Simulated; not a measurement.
# Property card for SnCl$_{2}$

Theory: DFT PBE+D3(BJ), scalar-relativistic, plane waves, PAW.

Plane waves to 420 eV, a k mesh through Γ of 9×9×6 on the computed 3-atom cell and Gaussian smearing (0.02 eV); no spin polarisation.

The structure is relaxed at this level of theory with its symmetry kept, and needn't be the ground state of this composition.

```
CELL_PARAMETERS angstrom
4.24851 0.00000 0.00000
-2.12425 3.67931 0.00000
0.00000 0.00000 5.78597
ATOMIC_POSITIONS crystal
Sn 0.00000 0.00000 0.50000
Cl 0.33333 0.66667 0.75814
Cl 0.66667 0.33333 0.24186
```

| Item | Value |
| --- | --- |
| Space group | P-3m1 (No. 164) |
| Volume per atom | 30.15 Å³ |
| Kohn–Sham band gap | 2.08 eV |
| Orbital (Löwdin) character of the top 1 eV of the valence band | Cl 3p 69 %, Sn 5s 29 % |
| Orbital (Löwdin) character of the lowest 1 eV of the conduction band | Sn 5p 82 %, Cl 3p 8 % |
| Bader charge by site (e) | Sn (1 in the cell) 1.29, Cl (2 in the cell) -0.65 |

The cell was found from a structure generator's guess, not taken from experiment. Kohn–Sham gaps at this level usually fall short of measured ones. Löwdin shares on free-atom orbitals overweight diffuse shells in the empty bands.

Wall times with 3 atoms in the input, where recorded: PBE+D3(BJ) cell relaxation, 40 s; PBE+D3(BJ) single point, 46 s. They ran on one thread of Intel Xeon Platinum 8259CL (Skylake/Cascade Lake). This isn't a like-for-like benchmark. The hosts were shared, and the program was a development build.
